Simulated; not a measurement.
**Be$_{3}$CdSe$_{4}$ (Pmn2_1) at 2 levels of theory**

One geometry, relaxed with PBE; plane waves with PAW potentials, scalar-relativistic. No spin polarisation. Gaps are the least over mesh and band path; pressure is positive in compression.

Space group Pmn2_1 (No. 31). a = 7.670 Å, b = 6.605 Å, c = 6.291 Å, α = 90.00°, β = 90.00°, γ = 90.00°
```tsv
atom	site	symmetry	x	y	z
Be	2a	m..	0.0000	0.1828	0.4976
Be	4b	1	0.2493	0.6615	0.4972
Cd	2a	m..	0.5000	0.1622	0.5031
Se	2a	m..	0.0000	0.2123	0.8567
Se	4b	1	0.2763	0.6488	0.8561
Se	2a	m..	0.0000	0.8449	0.4211
```

```tsv
level	cutoff (eV)	k mesh	gap (eV)	pressure (GPa)
PBE	420	4×4×4	2.50	0.0
```

Q: What comes out on the same cell with PBEsol?

A:
```csv
level,cutoff (eV),k mesh,gap (eV),pressure (GPa)
PBEsol,420,4×4×4,2.38,-2.4
```

The structure comes from a proposed guess; another structure or a mixture of phases may lie lower.

Timing: 4 of the runs behind this (inputs of 16 atoms) needed 48 s to 7.4 min of wall time each, on one thread of Intel Xeon 6975P-C (Granite Rapids). The hosts were shared with other jobs. The program was a development build.
